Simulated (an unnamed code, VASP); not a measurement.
# Cr: VASP beside the unnamed code

```
Cr
1.0
     0.00000    2.58854    2.58854
     2.58854    0.00000    2.58854
     2.58854    2.58854    0.00000
Cr
2
Direct
  0.12500 0.12500 0.12500
  0.87500 0.87500 0.87500
```

Alike in both runs: functional BLYP; k mesh 11 × 11 × 11; occupations fermi-dirac, width 0.1 eV; no spin polarisation.

The unnamed code relaxed the structure, and its values are those at the end. VASP's run is a single point on that final structure, the one shown.

```csv
,VASP,unnamed code
version,VASP 6.6.1,unnamed code
potentials or method,"VASP PAW PBE potentials, release 64 (Cr_pv)","plane waves (420 eV) with PAW, scalar-relativistic"
plane-wave cutoff (eV),520,420
valence electrons in the cell,24,28
```

```csv
,VASP,unnamed code,unnamed code less VASP
pressure (GPa),0.2,0.0,-0.18
```

The two sets of potentials don't hold the same shells in valence.

Caveats: the PAW data sets were made with another functional, which shifts forces and pressure a little (VASP); the run has no spin polarisation. Spin polarisation is off, so any magnetic state and its effect on volume and gap are missing.

Time and hardware:

- unnamed code: 3.4 s of wall time on 2 threads of an Intel Xeon 6975P-C (Granite Rapids), started by `dft run input.yaml --threads 2 --pin off --max-ram 5120MiB --backend cpu --events-out ev --progress --plain --runs-dir out`.

Each run was timed once on a host shared with other jobs, which can slow it. The unnamed code's time covers its whole relaxation, of 7 steps. The unnamed code was a development build.
